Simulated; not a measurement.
HgO:

```
CELL_PARAMETERS angstrom
3.38139 0.00000 0.00000
0.00000 3.38139 0.00000
0.00000 0.00000 3.38139
ATOMIC_POSITIONS crystal
Hg 0.50000 0.50000 0.50000
O 0.00000 0.00000 0.00000
```

The cell was built by a generator and needn't be a form met in nature.

- Program: an electronic-structure code
- Task: relaxation of cell and atoms
- Functional: PBE
- Potentials or basis: built-in PAW
- Cutoff: 420 eV (not typed: the program's choice for these potentials)
- k mesh: 8 × 8 × 8
- Occupations: fermi-dirac, width 0.05 eV
- Spin: no spin polarisation

At the start: volume 19.33 Å³/atom.

Task: Where does the relaxation end?

Result: It ends after 8 steps and the volume is 13.77 Å³/atom (-28.7 %); space group Pm-3m (No. 221, to 0.05 Å).

Step by step:
| step | energy change (eV) | largest force (eV/Å) | volume (Å³) |
| --- | --- | --- | --- |
| 1 | 0.0000 | 0.0000 | 38.66 |
| 2 | -0.5217 | 0.0000 | 33.28 |
| 3 | -0.8121 | 0.0000 | 28.42 |
| 4 | -0.8217 | 0.0000 | 27.53 |
| 5 | -0.8216 | 0.0000 | 27.66 |
| 6 | -0.8140 | 0.0000 | 27.66 |
| 7 | -0.8145 | 0.0000 | 27.55 |
| 8 | -0.8142 | 0.0000 | 27.55 |

Final structure:
```yaml
crystal:
  lattice:
    - [3.02013, 0.00000, 0.00000]
    - [0.00000, 3.02013, 0.00000]
    - [0.00000, 0.00000, 3.02013]
  atoms:
    - { symbol: Hg, position: [0.50000, 0.50000, 0.50000] }
    - { symbol: O, position: [0.00000, 0.00000, 0.00000] }
```

Caveat: the volume moved by over 15 %; the plane-wave basis is chosen anew once the cell has moved, so the energies of steps on either side of that aren't comparable; the pressure holds a Pulay correction of +0.5 GPa for the finite cutoff.

Run time: the PBE cell relaxation behind this (2 atoms in its input) took 4.9 s (wall time) on 2 threads of Arm Neoverse V2, with a peak memory of 0.3 GiB. Command: `dft run input.yaml --threads 2 --pin off --max-ram 5632MiB --backend cpu --events-out ev --progress --plain --runs-dir out`. The host was shared, so the time is rough. The program was a development build.
